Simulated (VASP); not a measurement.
Write the native input for VASP 6.6.1 that does the following.

| Property | Result |
| --- | --- |
| Task | single point |
| Functional | PBEsol |
| Dispersion | D4 |
| Potentials or basis | VASP PAW PBE potentials, release 64 (S, Ta_pv) |
| Cutoff | 520 eV |
| k mesh | 12 × 12 × 1 |
| Occupations | gaussian, width 0.08 eV |
| Spin | no spin polarisation |
| Dipole correction | yes |
| Further INCAR settings | ALGO = Fast; EDIFF = 1e-06; NBANDS = 18 |

The structure of TaS2 lies in POSCAR:

```
TaS2
1.0
    3.3200000000      0.0000000000      0.0000000000
   -1.6600000000      2.8752043406      0.0000000000
    0.0000000000      0.0000000000     17.1200000000
S Ta
2 1
Direct
    0.6666670000      0.3333330000      0.4088785047
    0.6666670000      0.3333330000      0.5911214953
    0.3333330000      0.6666670000      0.5000000000
```

The cell was built by a generator and needn't be a form met in nature.

These files were run (other wordings do the same):

INCAR

```
  PREC = Accurate
  ENCUT = 520
  EDIFF = 1E-6
  ISMEAR = 0
  SIGMA = 0.08
  LREAL = False
  LASPH = True
  NELM = 100
  ALGO = Fast
  ISIF = 2
  LWAVE = False
  LCHARG = False
  LDIPOL = True
  IDIPOL = 3
  DIPOL = 0.5 0.5 0.500
  GGA = PS
  IVDW = 13
  NBANDS = 18
```

KPOINTS

```
Automatic mesh
0
Gamma
  12 12 1
```

Potentials or basis: VASP PAW PBE potentials, release 64 (S, Ta_pv).

Launch:

```bash
$ cat potpaw_PBE.64/S/POTCAR potpaw_PBE.64/Ta_pv/POTCAR > POTCAR
$ mpirun -np 1 vasp_std > vasp.out
```

It gave:

```
Largest force              : 0.194 eV/Å
Band gap on the k mesh     : none (metal or under the smearing width)
Dispersion energy per atom : -0.121 eV
```

Caveat: the PAW data sets were made with another functional, which shifts forces and pressure a little.

Wall time 66 s on 1 thread of Intel(R) Xeon(R) 6975P-C (Granite Rapids) (shared host), peak memory 0.31 GiB.
